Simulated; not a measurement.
# Prototype screening

All numbers below come from DFT r2SCAN, scalar-relativistic, plane waves, PAW. All cells share a 500 eV cutoff and Γ-centred k meshes spaced at most 0.3 Å⁻¹ (0.19 for metals, 2π included).

Each formula was placed on the sites of the named type and relaxed at zero pressure without lowering the symmetry. No run is spin-polarised. The smearing is 0.1 eV for metals and 0.01 to 0.02 eV otherwise. Formation energies are uncorrected and refer to the elements' standard structures at the same level.

The k mesh leaves about 4 meV/atom of noise in metals. Spin–orbit coupling is left out.

| formula | started on type | final group | a or a / b (Å) | c (Å) | V (Å³/atom) | E over elements (eV/atom) | gap on mesh (eV) |
| --- | --- | --- | --- | --- | --- | --- | --- |
| AlAs3 | ReO3 | Pm-3m | 4.83 | 4.83 | 28.2 | 0.79 | 0.00 |
| KHf3 | BiF3 (D0_3) | Fm-3m | 7.37 | 7.37 | 25.1 | 1.22 | 0.00 |
| ZnAs2 | cadmium chloride | R-3m | 3.62 | 15.15 | 19.2 | 0.22 | 0.00 |
| HfMo | caesium chloride | Pm-3m | 3.31 | 3.31 | 18.1 | 0.06 | 0.00 |
| In2B | cubic Laves (C15) | Fd-3m | ? | ? | ? | 1.57 | 0.00 |
| FeMo | rock salt | Fm-3m | 4.81 | 4.81 | 13.9 | 1.11 | 0.00 |
| AlAs3 | A15 | Pm-3n | 5.28 | 5.28 | 18.4 | 0.55 | 0.00 |
| GaGe3 | BiF3 (D0_3) | Fm-3m | 6.70 | 6.70 | 18.8 | 0.48 | 0.00 |

(1) Cell and volume of In2B on the cubic Laves (C15) type?

Answers

(1) a = 8.31 Å, c = 8.31 Å, V = 23.9 Å³/atom

Cost: 8 runs of about 21 core-minutes in all, on Intel Xeon Platinum 8259CL (Skylake/Cascade Lake), Arm Neoverse V1, Arm Neoverse V2 and other processors (shared hosts).